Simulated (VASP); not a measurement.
**VASP 6.6.1, HSE06 single-point calculation, CsI (CsCl)**

INCAR, step 1 (PBE orbitals to start from)

```
NELM = 120
EDIFF = 1E-5
ISMEAR = 0
LWAVE = .TRUE.
GGA = PE
LCHARG = .FALSE.
SIGMA = 0.01
PREC = Accurate
ENCUT = 520
LASPH = .TRUE.
NBANDS = 15
LREAL = .FALSE.
```

INCAR, step 2

```
ISTART = 1
AEXX = 0.25
EDIFF = 1E-7
LWAVE = .FALSE.
LCHARG = .FALSE.
LASPH = .TRUE.
ALGO = Normal
NELM = 120
ISIF = 2
HFSCREEN = 0.2079
NBANDS = 15
NSW = 0
SIGMA = 0.01
LHFCALC = .TRUE.
ENCUT = 520
PREC = Accurate
IBRION = -1
PRECFOCK = Fast
GGA = PE
ISMEAR = 0
LREAL = .FALSE.
```

KPOINTS

```
KPOINTS created by Atomic Simulation Environment
0
Gamma
4 4 4
0 0 0
```

KPOINTS_OPT

```
special points
4
Reciprocal
0.0000000000 0.0000000000 0.0000000000 1
0.0000000000 0.5000000000 0.0000000000 1
0.5000000000 0.5000000000 0.0000000000 1
0.5000000000 0.5000000000 0.5000000000 1
```

POSCAR

```
Cs I
 1.0000000000000000
     4.6081396953655354    0.0000000000000000   -0.0000000000000000
     0.0000000000000000    4.6081396953655354   -0.0000000000000000
    -0.0000000000000000   -0.0000000000000000    4.6081396953655354
 Cs  I
   1   1
Cartesian
  0.0000000000000000  0.0000000000000000 -0.0000000000000000
  2.3040698476827677  2.3040698476827677  2.3040698476827677
```

VASP ran with the recommended PBE PAW datasets (16 valence electrons in the cell).

Command

```
mpirun -np 1 vasp_std
```

OSZICAR

```
N       E                     dE             d eps       ncg     rms          rms(c)
DAV:   1    -0.630507437660E+01   -0.63051E+01   -0.54052E-01   314   0.523E+00    0.365E+00
DAV:   2    -0.630766890446E+01   -0.25945E-02   -0.86912E-03   372   0.539E-01    0.230E+00
DAV:   3    -0.630681690994E+01    0.85199E-03   -0.50605E-04   370   0.150E-01    0.136E+00
DAV:   4    -0.630651251268E+01    0.30440E-03   -0.15858E-04   349   0.833E-02    0.791E-01
DAV:   5    -0.630641310411E+01    0.99409E-04   -0.50690E-05   409   0.495E-02    0.460E-01
DAV:   6    -0.630638275568E+01    0.30348E-04   -0.14541E-05   408   0.275E-02    0.268E-01
DAV:   7    -0.630637391432E+01    0.88414E-05   -0.48562E-06   430   0.162E-02    0.156E-01
DAV:   8    -0.630637171186E+01    0.22025E-05   -0.19337E-06   406   0.103E-02    0.890E-02
DAV:   9    -0.630637204360E+01   -0.33175E-06   -0.66942E-07   456   0.615E-03    0.514E-02
DAV:  10    -0.630637267097E+01   -0.62737E-06   -0.26497E-07   384   0.391E-03    0.295E-02
DAV:  11    -0.630637318656E+01   -0.51559E-06   -0.10156E-07   290   0.253E-03    0.170E-02
DAV:  12    -0.630637350968E+01   -0.32312E-06   -0.67977E-08   255   0.208E-03    0.966E-03
DAV:  13    -0.630637371806E+01   -0.20838E-06   -0.26337E-08   241   0.131E-03    0.545E-03
DAV:  14    -0.630637385782E+01   -0.13977E-06   -0.16148E-08   199   0.954E-04    0.305E-03
DAV:  15    -0.630637393455E+01   -0.76728E-07   -0.68593E-09   206   0.646E-04
   1 F= -.63063739E+01 E0= -.63063739E+01  d E =-.115687E-38
       N       E                     dE             ncg
DAV:   1     0.715409305387E+02   -0.13309E+04      120
DAV:   2    -0.273121407706E+03   -0.34466E+03      156
DAV:   3    -0.315841362485E+03   -0.42720E+02      169
DAV:   4    -0.316757045303E+03   -0.91568E+00      178
DAV:   5    -0.316766128160E+03   -0.90829E-02      177
DAV:   6    -0.316766232196E+03   -0.10404E-03      172
DAV:   7    -0.316766232946E+03   -0.74945E-06      156
DAV:   8    -0.316766232947E+03   -0.14224E-08      109
```

From OUTCAR

```
k-points           NKPTS =     10   k-points in BZ     NKDIM =     64   number of bands    NBANDS=     15

   NELECT =      16.0000    total number of electrons

   dimension x,y,z NGX =    36 NGY =   36 NGZ =   36
   dimension x,y,z NGXF=    72 NGYF=   72 NGZF=   72

  energy-cutoff  :      520.00
  volume of cell :       97.85
      direct lattice vectors                 reciprocal lattice vectors
     4.608139695  0.000000000  0.000000000     0.217007310  0.000000000  0.000000000
     0.000000000  4.608139695  0.000000000     0.000000000  0.217007310  0.000000000
     0.000000000  0.000000000  4.608139695     0.000000000  0.000000000  0.217007310

 k-points in reciprocal lattice and weights: KPOINTS created by Atomic Simulation Env
   0.00000000  0.00000000  0.00000000       0.016
   0.25000000  0.00000000  0.00000000       0.094
   0.50000000  0.00000000  0.00000000       0.047
   0.25000000  0.25000000  0.00000000       0.188
   0.50000000  0.25000000  0.00000000       0.188
   0.50000000  0.50000000  0.00000000       0.047
   0.25000000  0.25000000  0.25000000       0.125
   0.50000000  0.25000000  0.25000000       0.188
   ...

 E-fermi :   0.0474

 k-point     1 :       0.0000    0.0000    0.0000
  band No.  band energies     occupation
      1     -21.9288      2.00000
      2     -11.5596      2.00000
      3      -7.6226      2.00000
      4      -7.6226      2.00000
      5      -7.6226      2.00000
      6      -0.1426      2.00000
      7      -0.1426      2.00000
      8      -0.1426      2.00000
      9       4.7322      0.00000
     10       5.1439      0.00000
     11       5.1439      0.00000
     12       8.8675      0.00000
     13       8.8675      0.00000
     14       8.8675      0.00000
     15      11.2800      0.00000

 k-point     2 :       0.2500    0.0000    0.0000
  band No.  band energies     occupation
      1     -21.9166      2.00000
      2     -11.5604      2.00000
      3      -7.6916      2.00000
      4      -7.5912      2.00000
      5      -7.5912      2.00000
      6      -0.9816      2.00000
      7      -0.2086      2.00000
      8      -0.2086      2.00000
      9       5.5271      0.00000
     10       5.8551      0.00000
     11       6.3918      0.00000
     12       8.7503      0.00000
     13       8.7503      0.00000
     14       9.1539      0.00000
     15       9.2719      0.00000

 k-point     3 :       0.5000    0.0000    0.0000
  band No.  band energies     occupation
      1     -21.9043      2.00000
      2     -11.5641      2.00000
      3      -7.7463      2.00000
      4      -7.5592      2.00000
      5      -7.5592      2.00000
      6      -1.6224      2.00000
      7      -0.2773      2.00000
      8      -0.2773      2.00000
      9       6.2223      0.00000
     10       7.3504      0.00000
     11       7.6737      0.00000
     12       7.7901      0.00000
     13       8.9946      0.00000
     14       8.9946      0.00000
     15       9.5642      0.00000

 k-point     4 :       0.2500    0.2500    0.0000
  band No.  band energies     occupation
      1     -21.9050      2.00000
      2     -11.5174      2.00000
      3      -7.8018      2.00000
      4      -7.6583      2.00000
      5      -7.5662      2.00000
      6      -0.9940      2.00000
      7      -0.6193      2.00000
      8      -0.1855      2.00000
      9       5.9734      0.00000
     10       6.1548      0.00000
     11       7.0692      0.00000
     12       7.8094      0.00000
     13       8.6549      0.00000
     14       9.0490      0.00000
     15       9.6960      0.00000

 k-point     5 :       0.5000    0.2500    0.0000
  band No.  band energies     occupation
      1     -21.8933      2.00000
      2     -11.4749      2.00000
      3      -7.8553      2.00000
      4      -7.7756      2.00000
      5      -7.5410      2.00000
      6      -1.2913      2.00000
      7      -0.6498      2.00000
      8      -0.1644      2.00000
      9       5.9041      0.00000
     10       6.4753      0.00000
     11       7.8258      0.00000
     12       7.8774      0.00000
     13       7.9334      0.00000
     14       9.1857      0.00000
     15      10.0753      0.00000

 k-point     6 :       0.5000    0.5000    0.0000
  band No.  band energies     occupation
      1     -21.8823      2.00000
      2     -11.3787      2.00000
      3      -7.9748      2.00000
      4      -7.9748      2.00000
      5      -7.5226      2.00000
      6      -0.9518      2.00000
      7      -0.9518      2.00000
      8      -0.0428      2.00000
      9       5.1769      0.00000
     10       5.8854      0.00000
     11       7.1316      0.00000
     12       7.1316      0.00000
     13      10.6549      0.00000
     14      10.6594      0.00000
     15      10.6613      0.00000

 k-point     7 :       0.2500    0.2500    0.2500
  band No.  band energies     occupation
      1     -21.8939      2.00000
      2     -11.4603      2.00000
      3      -7.7579      2.00000
      4      -7.7579      2.00000
      5      -7.6794      2.00000
      6      -0.7814      2.00000
      7      -0.7470      2.00000
      8      -0.7470      2.00000
      9       6.9640      0.00000
     10       6.9640      0.00000
     11       7.1091      0.00000
     12       7.3010      0.00000
     13       8.0287      0.00000
     14       8.0287      0.00000
     15      11.4401      0.00000

 k-point     8 :       0.5000    0.2500    0.2500
  band No.  band energies     occupation
      1     -21.8827      2.00000
      2     -11.4017      2.00000
      3      -7.8832      2.00000
      4      -7.7590      2.00000
      5      -7.7126      2.00000
      6      -1.2135      2.00000
      7      -0.8767      2.00000
      8      -0.5474      2.00000
      9       6.4641      0.00000
     10       6.8305      0.00000
     11       6.9395      0.00000
     12       8.3652      0.00000
     13       8.9020      0.00000
     14       8.9032      0.00000
     15      10.9109      0.00000

 k-point     9 :       0.5000    0.5000    0.2500
  band No.  band energies     occupation
      1     -21.8720      2.00000
      2     -11.3242      2.00000
      3      -7.9181      2.00000
      4      -7.9181      2.00000
      5      -7.6955      2.00000
      6      -1.1599      2.00000
      7      -1.1599      2.00000
      8      -0.7848      2.00000
      9       6.2826      0.00000
     10       7.3648      0.00000
     11       7.4140      0.00000
     12       7.4140      0.00000
     13       9.9792      0.00000
     14       9.9792      0.00000
     15      10.8863      0.00000

 k-point    10 :       0.5000    0.5000    0.5000
  band No.  band energies     occupation
      1     -21.8616      2.00000
      2     -11.2679      2.00000
      3      -7.8593      2.00000
      4      -7.8593      2.00000
      5      -7.8593      2.00000
      6      -1.3636      2.00000
      7      -1.3636      2.00000
      8      -1.3636      2.00000
      9       8.0678      0.00000
     10       8.0678      0.00000
     11       8.0678      0.00000
     12       8.9041      0.00000
     13       8.9041      0.00000
     14       8.9041      0.00000
     15      10.9858      0.00000

  Total        0.1293825      0.1293825      0.1293825     -0.0000000      0.0000000      0.0000000
  in kB        2.1184054      2.1184054      2.1184054     -0.0000000      0.0000000      0.0000000
  external PRESSURE =       2.1184054 kB  Pullay stress =       0.0000000 kB

 POSITION                                       TOTAL-FORCE (eV/Angst)
 -----------------------------------------------------------------------------------
      0.00000      0.00000      0.00000         0.000000      0.000000      0.000000
      2.30407      2.30407      2.30407         0.000000      0.000000      0.000000
 -----------------------------------------------------------------------------------
    total drift:                                0.000000      0.000000      0.000000

  FREE ENERGIE OF THE ION-ELECTRON SYSTEM (eV)
  ---------------------------------------------------
  free  energy   TOTEN  =        -6.3063739346 eV

  energy  without entropy=       -6.3063739346  energy(sigma->0) =       -6.30637393
```

* gap between bands v and c: 4.77 eV
* least direct gap: 4.87 eV
* pressure: 0.2 GPa

Band v is the last that the valence electrons fill when counted band by band, and c is the next.

The run (its last step) took about 7.4 min on one core of a shared host (Intel Xeon Platinum 8488C) and held 0.34 GiB at most.
